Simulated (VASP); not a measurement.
Cd2SeO:

```xyz
4
Lattice="1.9576 1.1302 6.5472 -1.9576 1.1302 6.5472 0.0000 -2.2605 6.5472" Properties=species:S:1:pos:R:3 pbc="T T T"
O     0.0000    0.0000   -0.0331
Se    0.0000    0.0000    9.9117
Cd    0.0000    0.0000   12.5383
Cd    0.0000    0.0000    2.1351
```

The cell was built by a generator and needn't be a form met in nature.

The cell isn't the ideal one: uniaxial_z strain -0.7%.

Base run:

| Item | Value |
| --- | --- |
| Program | VASP 6.6.1 |
| Functional | PBE |
| Potentials or basis | VASP PAW PBE potentials, release 64 (O, Se, Cd) |
| Cutoff | 520 eV |
| k mesh | 8 × 8 × 8 |
| Occupations | fermi-dirac, width 0.02 eV |
| Spin | no spin polarisation |

Its results: band gap on the k mesh none (metal or under the smearing width); pressure 3.4 GPa; largest force 0.140 eV/Å.

Q: The run is repeated on the same cell with these changes: functional from PBE to r2SCAN; further incar settings from ALGO = Fast; EDIFF = 1e-07; NBANDS = 26 to ALGO = Normal; EDIFF = 1e-06; NBANDS = 26. What comes out?

A: Band gap on the k mesh none (metal or under the smearing width); pressure 1.2 GPa; largest force 0.073 eV/Å.

Caveats: the PAW data sets were made with another functional, which shifts forces and pressure a little (some runs).

Wall time of the runs with 4 atoms in the input: PBE single point, 8.2 min; r2SCAN single point, 22 min. They ran on one MPI rank of Intel Xeon Platinum 8488C (Sapphire Rapids). Launch command: `mpirun -np 1 vasp_std > vasp.out`. The times give a sense of scale, and aren't a controlled comparison. The hosts were shared with other jobs.
